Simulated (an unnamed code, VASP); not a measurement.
Cu2O: VASP beside the unnamed code

```
Cu O
1.0
     0.00000    2.58470    2.58470
     2.58470    0.00000    2.58470
     2.58470    2.58470    0.00000
Cu O
2 1
Direct
  0.25000 0.25000 0.25000
  0.75000 0.75000 0.75000
  0.00000 0.00000 0.00000
```

Change from the starting cell: species swapped into the TiF2 type (Fm-3m, No. 225).

Alike in both runs: functional PBE; k mesh 16 × 16 × 16; occupations gaussian, width 0.1 eV; no spin polarisation.

The unnamed code relaxed the structure, and its values are those at the end. VASP's run is a single point on that final structure, the one shown.

|  | VASP | unnamed code |
| --- | --- | --- |
| version | VASP 6.6.1 | unnamed code |
| potentials or method | VASP PAW PBE potentials, release 64 (Cu, O) | scalar-relativistic, plane waves, PAW |
| plane-wave cutoff (eV) | 520 | 420 |
| valence electrons in the cell | 28 | 44 |

|  | VASP | unnamed code | unnamed code less VASP |
| --- | --- | --- | --- |
| gap on the k mesh at the Fermi level (eV) | none | none | - |
| pressure (GPa) | 0.1 | 0.0 | -0.14 |

A gap of «none» marks a metal or a gap that the smearing closes. The two sets of potentials don't hold the same shells in valence.

Caveats: the run has no spin polarisation; semilocal functionals often make such compounds metallic where correlation or magnetic order opens a gap, which also shifts bond lengths.

Cost of the runs:

|  | VASP | unnamed code |
| --- | --- | --- |
| wall time | not given | 30 s |
| run on | 1 core | 1 thread |
| processor | Intel Xeon Platinum 8488C (Sapphire Rapids) | Arm Neoverse V1 |
| launch command | `mpirun -np 1 vasp_std > vasp.out` | `dft run input.yaml --threads 1 --pin off --max-ram 2048MiB --backend cpu --events-out ev --progress --plain --runs-dir out` |

Each run was timed once on a shared host, so it is rough. The unnamed code's time covers its whole relaxation, of 4 steps. The unnamed code was a development build.
